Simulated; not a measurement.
A run on SrZrO3 (cubic perovskite) left the output below. The cell was relaxed with r2SCAN and then strained, so it isn't that functional's minimum.

Structure:
```xyz
5
Lattice="4.1477 0.0000 0.0000 0.0000 4.1477 0.0000 0.0000 0.0000 4.1477" Properties=species:S:1:pos:R:3 pbc="T T T"
Sr    0.0000    0.0000    0.0000
Zr    2.0738    2.0738    2.0738
O     2.0738    2.0738    0.0000
O     2.0738    0.0000    2.0738
O     0.0000    2.0738    2.0738
```

The output, standing remarks left out:
```
Pseudopotential: Sr, paw, valence charge 10, recommended cutoff 500 eV (meta_gga)
Pseudopotential: Zr, paw, valence charge 12, recommended cutoff 500 eV (meta_gga)
Pseudopotential: O, paw, valence charge 6, recommended cutoff 500 eV (meta_gga)
Functional definition: r2SCAN
Crystal: 5 atoms, lattice volume = 71.353 Å³
Basis set: ecut = 500 eV, 1839 PW (Γ)
Bands: 25, of which v1, the nominal top of the filled ones, is band 20 counted from 1 (19 counted from 0)
Symmetry: 48 space group operations
k-points: 40 of 216 (irreducible under 8 space group operations, time reversal used)
preconditioner: auto → Resta (q_TF=auto, 2.477 Å⁻¹)  ε∞=3.3  [insulator: Δε(μ)=4.165 eV  ℏωp=26.4 eV]
SCF 1 converged in 9 iterations: F = -9465.812646 eV  dr2 = 4.91e-12
SCF 1 converged in 4 iterations: F = -9465.798370 eV  dr2 = 3.38e-9
Free energy (F): -9465.812646 eV
Fermi energy:    8.712296 eV
--- Per-component energies (eV) ---
  E_band       = -203.989093
  E_kinetic    = 1111.970405
  E_local      = -2294.680199
  E_nonlocal   = 417.355747
  E_hartree    = 730.874119
  E_xc         = -543.960977
  E_vxc        = -712.341493
  E_paw        = -6164.827192
  E_vpaw       = -230.828372
  E_vtau       = 42.783726
  E_ewald      = -2722.140816
  E_core_change = -0.406601
--- Dielectric response (ions clamped): 3 representative field directions + reference, inside a basis on a mesh of 216 k-points ---
  ε∞ (high-frequency dielectric tensor):
        4.203065     0.000000     0.000000
        0.000000     4.203065     0.000000
        0.000000     0.000000     4.203065
  Born effective charges Z* (e; rows j = field, columns β = displacement):
    site 0:
         2.53361    0.00000    0.00000
         0.00000    2.53361    0.00000
         0.00000    0.00000    2.53361
    site 1:
         5.90512    0.00000    0.00000
         0.00000    5.90512    0.00000
         0.00000    0.00000    5.90512
    site 2:
        -1.84124    0.00000    0.00000
         0.00000   -1.84124    0.00000
         0.00000    0.00000   -4.75626
    site 3:
        -1.84124    0.00000    0.00000
         0.00000   -4.75626    0.00000
         0.00000    0.00000   -1.84124
    site 4:
        -4.75626    0.00000    0.00000
         0.00000   -1.84124    0.00000
         0.00000    0.00000   -1.84124
  ε∞ is read to err by 1.4e-2, Z* by 3.1e-2 e
```

Question: What input produced it? Give the YAML.

Answer:
```yaml
crystal:
  # lattice and atoms as above
kpoints:
  mp_grid: { grid: [6, 6, 6] }
hamiltonian:
  xc: r2scan
scf:
  occupations: { method: fixed }
dielectric: {}
```
The term E_vtau belongs to a meta-GGA, which reads the kinetic-energy density. A response with clamped ions alone is the dielectric block. Not every key shows in the log; this is the file that was used, less any keys that only write grids.

It took 17 s on 1 × NVIDIA H100 80GB HBM3 with 2 threads of AMD EPYC 7R13 Processor (Zen 3), on a shared host, load about 1.2 per core; peak host memory 2.1 GiB.

(Simulation; spin polarisation is off.)

For a response run the program warns that the ground state's bands aren't all converged, so ε∞ carries an extra error.
